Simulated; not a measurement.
Computed with an electronic-structure code, DFT PBE, scalar-relativistic, plane waves, PAW. All cells share a 420 eV cutoff and Γ-centred k meshes spaced at most about 0.3 Å⁻¹ (about 0.25 or finer for metals, 2π included). No spin polarisation.

Each guess is relaxed in cell and atoms at zero pressure, on a coarse mesh first where it starts far from rest and then on a converged one. The steps can't lower the symmetry of the start, but it can rise. Energies are static (0 K, no zero-point motion).

Two unrelaxed guesses for Zr4Cl:

A.

```
Zr Cl
1.0
     4.53517    0.00000    0.00000
     0.00000    4.53517    0.00000
     0.00000    0.00000    4.53517
Zr Cl
4 1
Cartesian
  2.2676 0.0000 0.0000
  0.0000 2.2676 0.0000
  0.0000 0.0000 2.2676
  2.2676 2.2676 2.2676
  0.0000 0.0000 0.0000
```

B.

```
Zr Cl
1.0
     4.92822    0.00000    0.00000
     0.00000    4.92822    0.00000
     0.00000    0.00000    4.47656
Zr Cl
4 1
Direct
  0.69007 0.00000 0.50000
  0.30993 0.00000 0.50000
  0.00000 0.69007 0.50000
  0.00000 0.30993 0.50000
  0.00000 0.00000 0.50000
```

Question: Where do they end, and which end is lower?

Answer: A ends lower, by 1.24 eV/atom. A: Pm-3m at 18.7 Å³/atom → Pm-3m at 22.5 Å³/atom; B: P4/mmm at 21.7 Å³/atom → P4/mmm at 37.2 Å³/atom. Counting Zr atoms around Cl (those within 1.25 times the shortest such distance or 1.15 times the sum of covalent radii), the end of A has Cl 6 and the end of B has Cl 4. End of A. Conventional cell: a = 4.831 Å. Zr on a site of symmetry 4/mmm is surrounded by 2 Cl at 2.42 Å and 12 Zr at 3.42 Å; around Zr on a site of symmetry m-3m lie 12 Zr at 3.42 Å; Cl is surrounded by 6 Zr at 2.42 Å. End of B. Conventional cell: a = 8.030 Å, c = 2.885 Å. Zr has 1 Cl at 2.42 Å, 2 Zr at 2.88 Å, 1 Zr at 3.20 Å and 2 Zr at 3.42 Å; around Cl lie 4 Zr at 2.42 Å and 2 Cl at 2.88 Å.

Ends held by symmetry can be saddle points. Neither end is the lowest form computed: that has space group P-3m1 (No. 164) and lies 0.33 eV/atom below the better end. A magnetic state wasn't ruled out in cells without spin, among them P4/mmm, Pm-3m. Some candidate types were left out of the draw beforehand, so a known form may be missing.
